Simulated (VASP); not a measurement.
# SnTe (Fm-3m) in VASP: notebook

SnTe is run at these levels: r2SCAN; tasks: single point.

Everything below comes from runs of VASP 6.6.1. Logs are shortened: lines on timing, memory, paths and dates and some standing lists are left out, and cuts for length are marked.

**Experimental background.**

From a printed reference work, textbook, for a bulk crystal of SnTe at 300 K: band gap 0.18 eV (direct).

The results are compared with them further down.

## (1) The cell of the first run

Symmetry: Fm-3m, No. 225, cubic system. Conventional cell: a = 6.129 Å, b = 6.129 Å, c = 6.129 Å, α = 90.00°, β = 90.00°, γ = 90.00°. Within 4.0 Å of Sn (site symmetry m-3m) lie 6 Te at 3.06 Å. Te (site symmetry m-3m) has 6 Sn at 3.06 Å within 4.0 Å.

## (2) Single point, r2SCAN

File POSCAR:

```
SnTe
1.0
    0.0000000000      3.0644815031      3.0644815031
    3.0644815031      0.0000000000      3.0644815031
    3.0644815031      3.0644815031      0.0000000000
Sn Te
1 1
Direct
    0.0000000000      0.0000000000      0.0000000000
    0.5000000000      0.5000000000      0.5000000000
```

File INCAR.step1:

```
  PREC = Accurate
  ENCUT = 550
  ISMEAR = 0
  SIGMA = 0.01
  LREAL = False
  LASPH = True
  NELM = 120
  NBANDS = 17
  GGA = PE
  ALGO = Normal
  EDIFF = 1E-5
  LWAVE = True
  LCHARG = False
  GGA_COMPAT = False
```

File INCAR.step2:

```
  PREC = Accurate
  ENCUT = 550
  EDIFF = 1E-6
  ISMEAR = 0
  SIGMA = 0.01
  LREAL = False
  LASPH = True
  NELM = 120
  ALGO = Normal
  ISIF = 2
  LWAVE = False
  LCHARG = True
  METAGGA = R2SCAN
  LMIXTAU = True
  LELF = True
  LVHAR = True
  NBANDS = 17
  ISTART = 1
  GGA_COMPAT = False
```

File KPOINTS:

```
regular mesh
0
Gamma
  6 6 6
```

Potentials or basis: VASP PAW PBE potentials, release 64 (Sn_d, Te).

On the command line:

```console
$ cat potpaw_PBE.64/Sn_d/POTCAR potpaw_PBE.64/Te/POTCAR > POTCAR
$ cp INCAR.step1 INCAR
$ mpirun -np 1 vasp_std > vasp.out
$ cp INCAR.step2 INCAR
$ mpirun -np 1 vasp_std > vasp.out
```

OUTCAR:

```text
PREC = Accurate
   ENCUT = 550
   EDIFF = 1E-6
   ISMEAR = 0
   LREAL = False
   LASPH = True
   NELM = 120
   ISIF = 2
   METAGGA = R2SCAN
   ISTART = 1

 ion  position               nearest neighbor table
   1  0.000  0.000  0.000-   2 3.06   2 3.06   2 3.06   2 3.06   2 3.06   2 3.06
   2  0.500  0.500  0.500-   1 3.06   1 3.06   1 3.06   1 3.06   1 3.06   1 3.06

  LATTYP: Found a face centered cubic cell.
 ALAT       =     6.1289630062

  Lattice vectors:

 A1 = (   0.0000000000,   3.0644815031,   3.0644815031)
 A2 = (   3.0644815031,   0.0000000000,   3.0644815031)
 A3 = (   3.0644815031,   3.0644815031,   0.0000000000)

Analysis of symmetry for initial positions (statically):
=====================================================================
 Subroutine PRICEL returns:
 Original cell was already a primitive cell.

 Routine SETGRP: Setting up the symmetry group for a
 face centered cubic supercell.

 Subroutine GETGRP returns: Found 48 space group operations
 (whereof 48 operations were pure point group operations)
 out of a pool of 48 trial point group operations.

The static configuration has the point symmetry O_h .

Analysis of symmetry for dynamics (positions and initial velocities):
=====================================================================
 Subroutine PRICEL returns:
 Original cell was already a primitive cell.

 Routine SETGRP: Setting up the symmetry group for a
 face centered cubic supercell.

 Subroutine GETGRP returns: Found 48 space group operations
 (whereof 48 operations were pure point group operations)
 out of a pool of 48 trial point group operations.

The dynamic configuration has the point symmetry O_h .

 Subroutine INISYM returns: Found 48 space group operations
 (whereof 48 operations are pure point group operations),
 and found     1 'primitive' translations

----------------------------------------------------------------------------------------

                                     Primitive cell

  volume of cell :      57.5574

  direct lattice vectors                    reciprocal lattice vectors
     0.000000000  3.064481503  3.064481503    -0.163159738  0.163159738  0.163159738
     3.064481503  0.000000000  3.064481503     0.163159738 -0.163159738  0.163159738
     3.064481503  3.064481503  0.000000000     0.163159738  0.163159738 -0.163159738

  length of vectors
     4.333831303  4.333831303  4.333831303     0.282600956  0.282600956  0.282600956

  position of ions in fractional coordinates (direct lattice)
     0.000000000  0.000000000  0.000000000
     0.500000000  0.500000000  0.500000000

  ion indices of the primitive-cell ions
   primitive index   ion index
                 1           1
                 2           2

----------------------------------------------------------------------------------------

 KPOINTS: regular mesh

Automatic generation of k-mesh.
 Grid dimensions read from file:
 generate k-points for:    6    6    6

 Generating k-lattice:

  Cartesian coordinates                     Fractional coordinates (reciprocal lattice)
    -0.027193290  0.027193290  0.027193290     0.166666667  0.000000000  0.000000000
     0.027193290 -0.027193290  0.027193290     0.000000000  0.166666667  0.000000000
     0.027193290  0.027193290 -0.027193290     0.000000000  0.000000000  0.166666667

  Length of vectors
     0.047100159  0.047100159  0.047100159

  Shift w.r.t. Gamma in fractional coordinates (k-lattice)
     0.000000000  0.000000000  0.000000000

 Subroutine IBZKPT returns following result:
 ===========================================

 Found     16 irreducible k-points:

 Following reciprocal coordinates:
            Coordinates               Weight
  0.000000  0.000000  0.000000      1.000000
  0.166667  0.000000  0.000000      8.000000
  0.333333  0.000000  0.000000      8.000000
  0.500000  0.000000  0.000000      4.000000
  0.166667  0.166667  0.000000      6.000000
  0.333333  0.166667  0.000000     24.000000
[... 8 lines left out ...]
 -0.333333  0.333333  0.166667     24.000000
 -0.333333  0.500000  0.166667     12.000000
   k-points           NKPTS =     16   k-points in BZ     NKDIM =     16   number of bands    NBANDS=     17
   number of dos      NEDOS =    301   number of ions     NIONS =      2
   total plane-waves  NPLWV =  46656
   dimension x,y,z NGX =    36 NGY =   36 NGZ =   36
   dimension x,y,z NGXF=    72 NGYF=   72 NGZF=   72
   ions per type =               1   1
   NGX,Y,Z   is equivalent  to a cutoff of  13.81, 13.81, 13.81 a.u.
   NGXF,Y,Z  is equivalent  to a cutoff of  27.62, 27.62, 27.62 a.u.
 SYSTEM =  unknown system
   PREC   = accura    normal or accurate (medium, high low for compatibility)
   ISTART =      1    job   : 0-new  1-cont  2-samecut
   ICHARG =      0    charge: 1-file 2-atom 10-const
   ISPIN  =      1    spin polarized calculation?
   LNONCOLLINEAR =      F non collinear calculations
   LSORBIT =      F    spin-orbit coupling
   LASPH  =      T    aspherical Exc in radial PAW
   ENCUT  =  550.0 eV  40.42 Ry    6.36 a.u.   8.29  8.29  8.29*2*pi/ulx,y,z
   NELM   =    120;   NELMIN=  2; NELMDL=  0     # of ELM steps
   EDIFF  = 0.1E-05   stopping-criterion for ELM
   LREAL  =      F    real-space projection
[... 7 lines left out ...]
   TEBEG  =    0.0;   TEEND  =   0.0 temperature during run
   PSTRESS=    0.0 pullay stress
   NELECT =      20.0000    total number of electrons
   NUPDOWN=      -1.0000    fix difference up-down
   EMIN   =  10.00;   EMAX   =-10.00  energy-range for DOS
   EFERMI =   0.00;   METHOD = LEGACY
   ISMEAR =     0;   SIGMA  =   0.01  broadening in eV -4-tet -1-fermi 0-gaus
   EFERMI_NEDOS =   21; number of points for ismear=-14 and -15
   IALGO  =     38    algorithm
   IMIX   =      4    mixing-type and parameters
     AMIX     =   0.40;   BMIX     =  1.00
     AMIX_MAG =   1.60;   BMIX_MAG =  1.00
  volume/ion in A,a.u.               =      28.78       194.21
  Fermi-wavevector in a.u.,A,eV,Ry     =   1.150936  2.174954 18.023006  1.324654
  Thomas-Fermi vector in A             =   2.287597
   LORBIT       =      0    0 simple, 1 ext, 2 COOP (PROOUT), +10 PAW based schemes
   METAGGA = R2SCAN    functional components
   LHFCALC =     F    Hartree Fock is set to
   AEXX    =    0.0000 exact exchange contribution
   IVDW    =     0    specifies the selected vdW correction
   LEPSILON=     F    determine dielectric tensor
   LRPA    =     F    only Hartree local field effects (RPA)
 non-spin polarized calculation
 Gauss-broadening in eV      SIGMA  =   0.01
  energy-cutoff  :      550.00
  volume of cell :       57.56
 maximum number of plane-waves:      1700
 NGX is ok and might be reduce to    36

 number of electron      20.0000004 magnetization

 Free energy of the ion-electron system (eV)
  ---------------------------------------------------
  ext. energy  EPLUGINS =         0.00000000
  ---------------------------------------------------
  free energy    TOTEN  =       -50.54619962 eV

  energy without entropy =      -50.54619840  energy(sigma->0) =      -50.54619901

 E-fermi :   8.2151     XC(G=0): -10.4824

 val. band max:        8.1924053071   @ k =   0.5000   0.0000   0.0000
 cond. band min:       8.2392322783   @ k =   0.5000   0.0000   0.0000
 fundamental gap:      0.0468269712
 Fermi energy:         8.2151348065

 k-point     1 :       0.0000    0.0000    0.0000
  band No.  band energies     occupation
      1     -14.7138      2.00000
      2     -14.7138      2.00000
      3     -14.6957      2.00000
      4     -14.6957      2.00000
      5     -14.6957      2.00000
      6      -6.0655      2.00000
[... 9 lines left out ...]
     16      12.9115      0.00000
     17      15.1045      0.00000

 k-point     2 :       0.1667    0.0000    0.0000
  band No.  band energies     occupation
      1     -14.7158      2.00000
      2     -14.7158      2.00000
      3     -14.6952      2.00000
      4     -14.6935      2.00000
      5     -14.6935      2.00000
      6      -5.7887      2.00000
[... 9 lines left out ...]
     16      13.5323      0.00000
     17      17.0336      0.00000

 k-point     3 :       0.3333    0.0000    0.0000
  band No.  band energies     occupation
      1     -14.7205      2.00000
      2     -14.7205      2.00000
      3     -14.6942      2.00000
      4     -14.6884      2.00000
      5     -14.6884      2.00000
      6      -5.0507      2.00000
[... 9 lines left out ...]
     16      15.2107      0.00000
     17      19.9610      0.00000

 k-point     4 :       0.5000    0.0000    0.0000
  band No.  band energies     occupation
      1     -14.7229      2.00000
      2     -14.7229      2.00000
      3     -14.6938      2.00000
      4     -14.6857      2.00000
      5     -14.6857      2.00000
      6      -4.4687      2.00000
[... 9 lines left out ...]
     16      17.3550      0.00000
     17      17.5993      0.00000

 k-point     5 :       0.1667    0.1667    0.0000
  band No.  band energies     occupation
      1     -14.7208      2.00000
      2     -14.7120      2.00000
      3     -14.6972      2.00000
      4     -14.6918      2.00000
      5     -14.6918      2.00000
      6      -5.6966      2.00000
[... 9 lines left out ...]
     16      14.5278      0.00000
     17      15.5491      0.00000

 k-point     6 :       0.3333    0.1667    0.0000
  band No.  band energies     occupation
      1     -14.7269      2.00000
      2     -14.7136      2.00000
      3     -14.6966      2.00000
      4     -14.6883      2.00000
      5     -14.6871      2.00000
      6      -5.1088      2.00000
[... 9 lines left out ...]
     16      16.1475      0.00000
     17      17.7587      0.00000

 k-point     7 :       0.5000    0.1667    0.0000
  band No.  band energies     occupation
      1     -14.7283      2.00000
      2     -14.7186      2.00000
      3     -14.6933      2.00000
      4     -14.6869      2.00000
      5     -14.6844      2.00000
      6      -4.3895      2.00000
[... 9 lines left out ...]
     16      17.4843      0.00000
     17      18.2465      0.00000

 k-point     8 :      -0.3333    0.1667    0.0000
  band No.  band energies     occupation
      1     -14.7236      2.00000
      2     -14.7216      2.00000
      3     -14.6922      2.00000
      4     -14.6874      2.00000
      5     -14.6869      2.00000
      6      -4.5896      2.00000
[... 9 lines left out ...]
     16      16.7725      0.00000
     17      18.7259      0.00000

 k-point     9 :      -0.1667    0.1667    0.0000
  band No.  band energies     occupation
      1     -14.7201      2.00000
      2     -14.7172      2.00000
      3     -14.6945      2.00000
      4     -14.6914      2.00000
      5     -14.6895      2.00000
      6      -5.3526      2.00000
[... 9 lines left out ...]
     16      15.9725      0.00000
     17      16.4660      0.00000

 k-point    10 :       0.3333    0.3333    0.0000
  band No.  band energies     occupation
      1     -14.7371      2.00000
      2     -14.7084      2.00000
      3     -14.7001      2.00000
      4     -14.6836      2.00000
      5     -14.6836      2.00000
      6      -4.7341      2.00000
[... 9 lines left out ...]
     16      17.8833      0.00000
     17      17.9426      0.00000

 k-point    11 :       0.5000    0.3333    0.0000
  band No.  band energies     occupation
      1     -14.7401      2.00000
      2     -14.7104      2.00000
      3     -14.6986      2.00000
      4     -14.6823      2.00000
      5     -14.6812      2.00000
      6      -4.1804      2.00000
[... 9 lines left out ...]
     16      18.1695      0.00000
     17      18.8154      0.00000

 k-point    12 :      -0.3333    0.3333    0.0000
  band No.  band energies     occupation
      1     -14.7332      2.00000
      2     -14.7166      2.00000
      3     -14.6928      2.00000
      4     -14.6863      2.00000
      5     -14.6832      2.00000
      6      -4.0818      2.00000
[... 9 lines left out ...]
     16      16.0574      0.00000
     17      18.8431      0.00000

 k-point    13 :       0.5000    0.5000    0.0000
  band No.  band energies     occupation
      1     -14.7462      2.00000
      2     -14.7066      2.00000
      3     -14.7016      2.00000
      4     -14.6793      2.00000
      5     -14.6793      2.00000
      6      -4.0439      2.00000
[... 9 lines left out ...]
     16      19.4610      0.00000
     17      19.8008      0.00000

 k-point    14 :       0.5000    0.3333    0.1667
  band No.  band energies     occupation
      1     -14.7320      2.00000
      2     -14.7147      2.00000
      3     -14.6954      2.00000
      4     -14.6863      2.00000
      5     -14.6838      2.00000
      6      -4.4985      2.00000
[... 9 lines left out ...]
     16      16.9080      0.00000
     17      17.8074      0.00000

 k-point    15 :      -0.3333    0.3333    0.1667
  band No.  band energies     occupation
      1     -14.7329      2.00000
      2     -14.7169      2.00000
      3     -14.6911      2.00000
      4     -14.6896      2.00000
      5     -14.6815      2.00000
      6      -4.0808      2.00000
[... 9 lines left out ...]
     16      18.5273      0.00000
     17      18.7960      0.00000

 k-point    16 :      -0.3333    0.5000    0.1667
  band No.  band energies     occupation
      1     -14.7394      2.00000
      2     -14.7124      2.00000
      3     -14.6963      2.00000
      4     -14.6851      2.00000
      5     -14.6793      2.00000
      6      -3.9590      2.00000
[... 9 lines left out ...]
     16      18.9867      0.00000
     17      19.9205      0.00000

------------------------ aborting loop because EDIFF is reached ----------------------------------------

  FORCE on cell =-STRESS in cart. coord.  units (eV):
  Direction    XX          YY          ZZ          XY          YZ          ZX
  --------------------------------------------------------------------------------------
  -------------------------------------------------------------------------------------
  Total        2.4292054      2.4292054      2.4292054      0.0000000     -0.0000000      0.0000000
  in kB       67.6197887     67.6197887     67.6197887      0.0000000     -0.0000000      0.0000000
  external PRESSURE =      67.6197887 kB  Pullay stress =       0.0000000 kB

 VOLUME and BASIS-vectors are now :
 -----------------------------------------------------------------------------
  energy-cutoff  :      550.00
  volume of cell :       57.56
      direct lattice vectors                 reciprocal lattice vectors
     0.000000000  3.064481503  3.064481503    -0.163159738  0.163159738  0.163159738
     3.064481503  0.000000000  3.064481503     0.163159738 -0.163159738  0.163159738
     3.064481503  3.064481503  0.000000000     0.163159738  0.163159738 -0.163159738

 POSITION                                       TOTAL-FORCE (eV/Angst)
 -----------------------------------------------------------------------------------
      0.00000      0.00000      0.00000         0.000000     -0.000000     -0.000000
      3.06448      3.06448      3.06448        -0.000000      0.000000      0.000000
 -----------------------------------------------------------------------------------
    total drift:                               -0.000000      0.000000      0.000000

  FREE ENERGIE OF THE ION-ELECTRON SYSTEM (eV)
  ---------------------------------------------------
  free  energy   TOTEN  =       -50.5461996197 eV

  energy  without entropy=      -50.5461983963  energy(sigma->0) =      -50.54619901
```

Run time: 86 s. Hardware: 1 thread of Intel Xeon 8481C, shared host; peak memory 0.22 GiB.

What came out:

- Free energy: -50.5462 eV
- Pressure: 6.8 GPa
- Band gap on the k mesh: 0.05 eV

Levels at points of the mesh, in eV from the valence-band top:
| k point | band 6 | band 7 | band 8 | band 9 | band 10 | band 11 | band 12 | band 13 | band 14 | band 15 |
| --- | --- | --- | --- | --- | --- | --- | --- | --- | --- | --- |
| (0.00, 0.00, 0.00) | -14.26 | -4.41 | -2.81 | -2.81 | -2.81 | 3.55 | 3.55 | 3.55 | 4.72 | 4.72 |
| (0.50, 0.00, 0.00) | -12.66 | -9.40 | -2.41 | -2.41 | 0.00 | 0.05 | 0.05 | 0.25 | 8.39 | 9.16 |
| (0.50, 0.50, 0.00) | -12.24 | -6.92 | -6.70 | -4.64 | -4.64 | 1.90 | 5.49 | 5.49 | 7.35 | 9.34 |

Caveat: the cell stands under pressure; semilocal functionals underestimate gaps, and a narrow one can read as zero; the PAW data sets were made with another functional, which shifts forces and pressure a little; spin-orbit coupling is left out, which moves the levels of the heavy elements.

(Part 1 of 2 ends here.)
